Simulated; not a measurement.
Computed with DFT PBE, scalar-relativistic, plane waves, PAW. Settings: cutoff 420 eV, Γ-centred meshes spaced at most about 0.3 Å⁻¹, and about 0.25 Å⁻¹ or finer for metals (2π included), Gaussian smearing. No spin polarisation.

All energies are static (0 K, no zero-point motion).

Two forms of Ge3Te2O were relaxed alike.

A.

```cif
data_structure
_symmetry_space_group_name_H-M 'P4/nmm:1'
_symmetry_Int_Tables_number 129
_cell_length_a 4.1421
_cell_length_b 4.1421
_cell_length_c 18.5881
_cell_angle_alpha 90.000
_cell_angle_beta 90.000
_cell_angle_gamma 90.000
_cell_volume 318.92
loop_
_atom_site_label
_atom_site_type_symbol
_atom_site_symmetry_multiplicity
_atom_site_Wyckoff_symbol
_atom_site_fract_x
_atom_site_fract_y
_atom_site_fract_z
_atom_site_occupancy
Ge1 Ge 2 c 0.00000 0.50000 0.60020 1
Ge2 Ge 2 c 0.00000 0.50000 0.26991 1
Ge3 Ge 2 c 0.00000 0.50000 0.95699 1
Te1 Te 2 c 0.00000 0.50000 0.41835 1
Te2 Te 2 c 0.00000 0.50000 0.75092 1
O1 O 2 a 0.50000 0.50000 0.00000 1
```

B.

```cif
data_structure
_symmetry_space_group_name_H-M 'R-3m:H'
_symmetry_Int_Tables_number 166
_cell_length_a 4.5155
_cell_length_b 4.5155
_cell_length_c 29.6455
_cell_angle_alpha 90.000
_cell_angle_beta 90.000
_cell_angle_gamma 120.000
_cell_volume 523.47
loop_
_atom_site_label
_atom_site_type_symbol
_atom_site_symmetry_multiplicity
_atom_site_Wyckoff_symbol
_atom_site_fract_x
_atom_site_fract_y
_atom_site_fract_z
_atom_site_occupancy
Ge1 Ge 3 a 0.00000 0.00000 0.00000 1
Ge2 Ge 6 c 0.33333 0.66667 0.10522 1
Te1 Te 6 c 0.66667 0.33333 0.05526 1
O1 O 3 b 0.33333 0.66667 0.16667 1
```

Question: Which form is favoured at zero pressure, and by what margin per atom?

Answer: A is lower, by 45 meV/atom. A has space group P4/nmm (No. 129), 26.6 Å³/atom and a gap of 0.49 eV on its mesh; B has space group R-3m (No. 166), 29.1 Å³/atom and no gap. Counting Ge or Te atoms around O (for each partner element, those within 1.25 times its shortest distance or 1.15 times the sum of covalent radii, where it is the nearest in units of that sum or under 1.3; the shortest distance is added where it exceeds 1.18 times the sum of covalent radii), A has O 4 from 2.2 Å and B has O 2. Both come from invented guesses.

Weakly bound directions are ill-defined at this level, which has no dispersion term (P4/nmm), and this can change margins and order among such cells. Spin–orbit coupling, which can matter for Te, is left out. Kohn–Sham gaps at this level usually fall short of measured ones. The missing spin–orbit coupling can work the other way here. The zero gap of R-3m may come from the functional, which often closes small gaps. Cells relaxed within their symmetry can be saddle points.
